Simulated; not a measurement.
Theory: DFT PBE, scalar-relativistic, plane waves, PAW, and for the lanthanide a 4f-in-core norm-conserving potential. Settings: cutoff 770 eV, Γ-centred meshes spaced at most about 0.3 Å⁻¹, and about 0.25 Å⁻¹ or finer for metals (2π included), Gaussian smearing. No spin polarisation in the final relaxations.

These are static total energies at zero pressure. All come from trial cells, and lower structures may exist.

Task: Order these relaxed structures of NaErBr4 by energy, lowest first, with the energy over the lowest of them.
A.

```xyz
6
Lattice="4.9432 0.0000 0.0000 0.0000 4.9432 0.0000 0.0000 0.0000 7.2807" Properties=species:S:1:pos:R:3 pbc="T T T"
Na    0.0000    0.0000    3.6403
Er    2.4716    2.4716    0.0000
Br    0.0000    2.4716    1.6901
Br    2.4716    0.0000    1.6901
Br    0.0000    2.4716    5.5906
Br    2.4716    0.0000    5.5906
```

B.

```xyz
6
Lattice="5.2020 0.0000 0.0000 -2.6010 4.5050 0.0000 0.0000 0.0000 7.5848" Properties=species:S:1:pos:R:3 pbc="T T T"
Na    0.0000    0.0000    0.0000
Er    0.0000    0.0000    3.7924
Br    0.0000    3.0034    5.4488
Br    0.0000    3.0034    2.1359
Br    2.6010    1.5017    5.4488
Br    2.6010    1.5017    2.1359
```

C.

```xyz
6
Lattice="5.4776 0.0000 0.0000 0.0000 5.4776 0.0000 0.0000 0.0000 9.0328" Properties=species:S:1:pos:R:3 pbc="T T T"
Na    0.0000    0.0000    0.0000
Er    2.7388    2.7388    4.5164
Br    2.7388    2.7388    7.2718
Br    2.7388    2.7388    1.7610
Br    2.7388    0.0000    4.5164
Br    0.0000    2.7388    4.5164
```

Result: A (0 meV/atom), C (93 meV/atom), B (840 meV/atom). Forms: A Na and Er ordered on fluorite sites, P4/mmm; C P4/mmm; B P6/mmm. Counting Br atoms around Er and Na (those within 1.25 times the shortest such distance or 1.15 times the sum of covalent radii, 1.27 where that leaves under three; a plus sign parts nearer from farther groups; the shortest distance is added where it exceeds 1.18 times the sum of covalent radii): A has Na 8, Er 8; C has Na 8+8 from 4.3 Å, Er 6; B has Na 12 from 3.7 Å, Er 12.

Weakly bound directions are ill-defined at this level, which has no dispersion term (P4/mmm at 45.2 Å³/atom), and this can change margins and order among such cells. Cells relaxed within their symmetry can be saddle points. Some candidate types were left out of the draw beforehand, so a known form may be missing.

The lanthanide is trivalent by construction, without f bands, f moments or other valences.

Cost: 3 of the runs behind this (PBE cell relaxation; inputs of 6 atoms) needed 2.3 to 7.6 min of wall time each, on one thread of Intel Xeon at 2.5 GHz (Skylake/Cascade Lake). Launch command: `dft run input.yaml --threads 1 --pin off --max-ram 2560MiB --backend cpu --events-out ev --progress --plain --runs-dir out`. The hosts were shared, and the program was a development build.
